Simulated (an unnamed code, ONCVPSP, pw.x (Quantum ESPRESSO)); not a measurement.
**Equation-of-state test of one ONCV potential (V (Z = 23))**

```json
{"Element": "vanadium", "Generator": "ONCVPSP 4.0.1.1 (patched build)", "Type": "optimised norm-conserving Vanderbilt (ONCV)", "Functional": "PBE", "Relativity": "scalar-relativistic", "Frozen core": "[Ne] 3s2", "Valence charge": "11", "Reference configuration": "3p6 3d3 4s2", "Partial waves": "4s: rc 2.30 bohr, ncon 4, nbas 9, qcut 2.9 1/bohr, 2 projectors, debl 3 Ha; 3p: rc 1.65 bohr, ncon 4, nbas 8, qcut 8.6 1/bohr, 1 projector; 3d: rc 2.30 bohr, ncon 3, nbas 8, qcut 6.1 1/bohr, 2 projectors, debl 1.6 Ha", "Local potential": "polynomial inside 0.90 bohr (lpopt 2, dvloc0 0 Ha)", "Core correction": "none"}
```

Atomic tests: cutoffs needed: 23 Ha and 28 Ha (the cutoffs (Ha) at which the residual kinetic energy of the hardest occupied pseudo-wave falls to 1 and 0.1 mHa per electron); ghost test: ghosts flagged at negative energy: s at -10.8 eV; no localised positive-energy state flagged; a true bound ghost makes a file unfit for plane-wave use; configuration tests: 1 of 4 tests not solved or not reliable.

Crystal test: fcc V in pw.x 7.5, no spin, 15³ k-points, Fermi–Dirac smearing 0.01 Ry, cutoffs 65/260 Ry. The reference is all-electron LAPW (unnamed code) with the same functional, mesh and smearing; V0 and B0 come from Birch–Murnaghan fits to the pressures at five volumes. Errors are pseudo minus all-electron; Δ is the rms difference of the E(V) curves that follow from these fits, minima aligned, over ±6 % about the mean V0. Mesh and smearing are coarse, so the numbers serve the comparison and aren't converged zero-temperature values; the lattice is a test structure that the element need not adopt.

```
V (Å³/atom)  P all-electron (GPa)  P pseudo (GPa)
     13.271                  9.40           19.07
     13.620                  4.23           13.91
     13.969                 -0.35            9.27
     14.318                 -4.40            5.06
     14.667                 -7.98            1.30
```

All-electron: a0 = 3.820 Å (V0 = 13.94 Å³/atom), B0 = 173.4 GPa.

Pseudopotential: mean pressure error (GPa): +9.54. The pressure does not cross zero within the volumes sampled, so no fit is given. This is a poor potential for the solid. Note: ghosts flagged at negative energy: s at -10.8 eV; no localised positive-energy state flagged. A true bound ghost makes a file unfit for plane-wave use. Atomic configuration tests: 1 of 4 tests not solved or not reliable.

**Question.** At the middle volume, how do free energy and pressure move when the wave cutoff is lowered (ecutrho kept at four times it)?

**Answer.**

```json
{"cutoff (Ry)": "29", "shift of F (meV/atom)": "+6004.2", "shift of P (GPa)": "-247.37"}
{"cutoff (Ry)": "39", "shift of F (meV/atom)": "+1105.2", "shift of P (GPa)": "-48.92"}
{"cutoff (Ry)": "52", "shift of F (meV/atom)": "+182.6", "shift of P (GPa)": "-9.81"}
```

The run at the middle volume (120 k-points, 19 iterations) took about 35 s on one core of a shared host (Intel(R) Xeon(R) Platinum 8488C, 96 threads, 744 GiB, load 26).
